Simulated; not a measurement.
# One structure, 3 elements: ZnP3, ZnAs3, ZnSb3

Plane-wave DFT with scalar-relativistic PAW potentials, cutoff 420 eV, Γ-centred meshes chosen by cell and gap, Gaussian smearing with energies taken to zero width. Every cell was relaxed (cell and atoms) in a run of its own, within the symmetry of its start. Functional: PBE.

All members share space group Fm-3m and the same sites; only the element on one set of sites changes (P, As, Sb). Members needn't be the stable form of their composition. Energies over the elements, where given, are against the elements' standard states in the same functional (H₂, N₂, O₂ and halogens uncorrected, Hg as a solid). The first member:

Space group Fm-3m (No. 225). a = 6.209 Å, b = 6.209 Å, c = 6.209 Å, α = 90.00°, β = 90.00°, γ = 90.00°
| atom | site | symmetry | x | y | z |
| --- | --- | --- | --- | --- | --- |
| Zn | 4a | m-3m | 0.0000 | 0.0000 | 0.0000 |
| P | 4b | m-3m | 0.5000 | 0.0000 | 0.0000 |
| P | 8c | -43m | 0.2500 | 0.7500 | 0.7500 |

| compound | V (Å³/atom) | a (Å) | energy over elements (eV/atom) |
| --- | --- | --- | --- |
| ZnP3 | 14.96 | 6.209 | 0.562 |
| ZnSb3 | 25.20 | 7.388 | 0.259 |

Question: Predict the member with As.

Answer: V (Å³/atom) 18.65, a (Å) 6.683, energy over elements (eV/atom) 0.368. Interpolating linearly in period between P and Sb would give 20.08 Å³/atom (7.7 % too large), with 0.411 eV/atom over the elements. Over the whole series the volume grows at each step down the group; all are metallic on the mesh; none is bound against its elements in this structure, and Sb comes closest.

Spin-orbit coupling is left out, which matters for the bands of heavy elements.

Cost: 7 timed runs behind this (inputs of 2 to 4 atoms) took 5.6 s to 10 min of wall time each (median 18 s), on one thread of Arm Neoverse V2 or Intel Xeon 6975P-C (Granite Rapids), where recorded. Launch command of the longest: `dft run input.yaml --threads 1 --pin off --max-ram 2560MiB --backend cpu --events-out ev --progress --plain --runs-dir out`. Some hosts were shared with other jobs. The program was a development build.
